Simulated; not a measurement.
Computed with DFT PBE, scalar-relativistic, plane waves, PAW. All cells share a 420 eV cutoff and Γ-centred k meshes spaced at most about 0.3 Å⁻¹ (about 0.25 or finer for metals, 2π included). No spin polarisation.

All energies are static (0 K, no zero-point motion).

Compare these two cells of Si4Cl, each relaxed at this level.

A. Space group P6/mmm (No. 191), hexagonal, a = 4.169 Å, c = 7.441 Å. Si on a site of symmetry -6m2 has 3 Si at 2.41 Å and 6 Si at 2.74 Å; around Si on a site of symmetry 6mm lie 1 Cl at 2.41 Å and 7 Si at 2.61–2.74 Å; Cl has 2 Si at 2.41 Å.

B. Space group I4/mmm (No. 139), tetragonal, a = 4.711 Å, c = 10.312 Å. Si on a site of symmetry 4mm is surrounded by 5 Si at 2.55–2.68 Å; Si on a site of symmetry mmm has 2 Cl at 2.36 Å and 4 Si at 2.68 Å; around Cl lie 4 Si at 2.36 Å.

Question: Which is lower in energy, and by how much?

Answer: A is lower, by 255 meV/atom. A has space group P6/mmm (No. 191), 22.4 Å³/atom and no gap on its mesh; B has space group I4/mmm (No. 139), 22.9 Å³/atom and no gap. Counting Si atoms around Cl (those within 1.25 times the shortest such distance or 1.15 times the sum of covalent radii), A has Cl 2 and B has Cl 4. A holds Si–Si nets (shortest 2.41 Å); in B the shortest Si–Si distance is 2.55 Å, near bonding range too. Even the lower one lies +0.39 eV/atom against the reference forms of the elements (uncorrected), so neither is stable at this level. Both come from invented guesses. Shaken at random and relaxed again, B falls into a cell with space group P-1 (No. 2), 0.58 eV/atom lower and the lowest form computed, so it is a saddle point or a shallow minimum.

No dispersion correction is applied, so the spacing and binding between layers, chains or molecules are poorly described (I4/mmm), and this can change margins and order among such cells. Cells without such a test can be saddle points. Some candidate types were left out of the draw beforehand, so a known form may be missing.
